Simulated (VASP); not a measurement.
# BAs: on-the-fly training of a machine-learned force field

BAs, F-43m (no. 216), 16 atoms in the cell. PBE, machine-learned force field (on-the-fly training); PAW potentials As, B (PBE set).

Atoms in the training cell: 16; Temperature the field is meant for (K): 300; Ensemble of the training: NVT, Langevin, temperature ramp.

## Input

INCAR:
```
SYSTEM = BAs
PREC = Normal
ENCUT = 420
EDIFF = 1E-6
ISMEAR = 0
SIGMA = 0.05
ALGO = Normal
LREAL = Auto
LASPH = .TRUE.
NELM = 80
NELMIN = 4
LWAVE = .FALSE.
LCHARG = .FALSE.
GGA = PE
KPAR = 4
NCORE = 2
IBRION = 0
NSW = 3000
POTIM = 1.5
TEBEG = 150
TEEND = 390
ISYM = 0
MDALGO = 3
LANGEVIN_GAMMA = 10 10
ISIF = 2
RANDOM_SEED = 828993 0 0
ML_LMLFF = .TRUE.
ML_MODE = train
NWRITE = 0
ML_MCONF = 600
ML_MB = 1200
```

KPOINTS:
```
k-points
0
Monkhorst-Pack
  2 2 2
```

POSCAR:
```
BAs
1.0
    0.000000000000      4.777000000000      4.777000000000
    4.777000000000      0.000000000000      4.777000000000
    4.777000000000      4.777000000000      0.000000000000
As B
8 8
Direct
    0.370159372875      0.376721159399      0.363206434171
    0.380183008334      0.371194924251      0.884085945392
    0.378244375566      0.881160009246      0.361898638602
    0.358701007341      0.875808157440      0.894725018732
    0.892340381421      0.360207859406      0.377756153086
    0.878047180298      0.357342487190      0.870901580102
    0.871407591998      0.869633060651      0.372462964963
    0.867426863929      0.875169770887      0.881780764642
   -0.007679333625     -0.012957342591      0.018102469154
   -0.005634325651      0.003459464129      0.493315958190
    0.007989680132      0.491534467981     -0.007729804972
   -0.007157917634      0.502181694099      0.493995767685
    0.499754485375      0.003068864833     -0.016776156879
    0.518816623581     -0.009816150617      0.495882511037
    0.507336585311      0.478825650893     -0.003918596580
    0.487578888324      0.487446067235      0.512969137540
```

Commands:
```
cat potpaw_PBE.64/As/POTCAR potpaw_PBE.64/B/POTCAR > POTCAR
# POSCAR: the crystal's sites, moved at random by about 0.06 A along each axis
mpirun -np 8 vasp_std > vasp.out
cp ML_ABN ../ML_AB.train
```

## Result

- MD steps with a DFT calculation: 40
- MD steps: 3000
- Force error on the training data while learning (meV/Å): 11.7
- Energy error on the training data while learning (meV/atom): 0.120
- Last threshold of the force error (eV/Å): 0.0081

Errors on the training data as learning went on:

| MD step | Energy (meV/atom) | Forces (meV/Å) | Stress (kbar) |
|---|---|---|---|
| 1 | 0.131 | 89.7 | 264.73 |
| 2 | 0.012 | 83.5 | 0.06 |
| 3 | 0.016 | 56.9 | 0.04 |
| 4 | 0.051 | 35.0 | 0.05 |
| 5 | 0.076 | 25.9 | 0.05 |
| 6 | 0.057 | 21.4 | 0.06 |
| 7 | 0.052 | 18.5 | 0.07 |
| 8 | 0.049 | 16.1 | 0.09 |
| 9 | 0.044 | 15.8 | 0.11 |
| 10 | 0.033 | 13.8 | 0.13 |
| 11 | 0.023 | 11.5 | 0.14 |
| 12 | 0.033 | 11.0 | 0.15 |
| 13 | 0.041 | 11.5 | 0.16 |
| 14 | 0.036 | 11.9 | 0.15 |
| 32 | 0.057 | 12.6 | 0.13 |
| 730 | 0.075 | 13.4 | 0.21 |
| 1199 | 0.126 | 11.9 | 0.21 |
| 2146 | 0.124 | 11.9 | 0.21 |
| 2731 | 0.108 | 11.1 | 0.20 |
| 2992 | 0.120 | 11.7 | 0.21 |

DFT calculations in each fifth of the run: 17, 8, 4, 4, 7.

ML_LOGFILE:
```
ML_LOGFILE 0.2.5

* MEMORY INFORMATION ********************

Estimated memory consumption for ML force field generation (MB):

Persistent allocations for force field  :    139.8
|
|-- CMAT for basis  :     25.3
|-- SINV for basis  :      6.3
|-- FMAT for basis  :     84.5
|-- DESC for basis  :      3.0
|-- DESC product matrix  :      3.2

Persistent allocations for ab initio data     :      1.0
|
|-- Ab initio data  :      0.9
|-- Ab initio data (new)  :      0.0

Temporary allocations for sparsification  :     44.0
|
|-- SVD matrices  :     43.9

Other temporary allocations  :     21.9
|
|-- Descriptors  :      5.4
|-- Regression  :     10.7
|-- Prediction  :      5.7

Total memory consumption  :    212.7

********************

* MACHINE LEARNING SETTINGS ********************

General settings
------------------------------------------------------------
Machine learning operation mode in strings (supertag)  :         train (I) ML_MODE
Machine learning operation mode  :             0     ML_ISTART
Machine learning force field type  :        kernel     ML_TYPE
Controls the verbosity of the output at each MD step when machine learning is used  :             1     ML_OUTPUT_MODE
[... 439 lines left out ...]

Program part                                         system clock (sec)       cpu time (sec)
---------------------------------------------------|--------------------|-------------------
Setup (file I/O, parameters,...)                   |              0.204 |              0.188
Descriptor and design matrix                       |              1.018 |              1.004
Sparsification of configurations                   |              0.124 |              0.119
Regression                                         |              0.306 |              0.291
Prediction                                         |             16.265 |             15.678
---------------------------------------------------|--------------------|-------------------
TOTAL                                              |             17.917 |             17.280

********************
```

Limits: These errors are on the data that the field was fitted to, not on fresh structures.

VASP 6.6.1 took 251 s on 8 cores (AMD EPYC 9R45 (Zen 5)), a shared host.
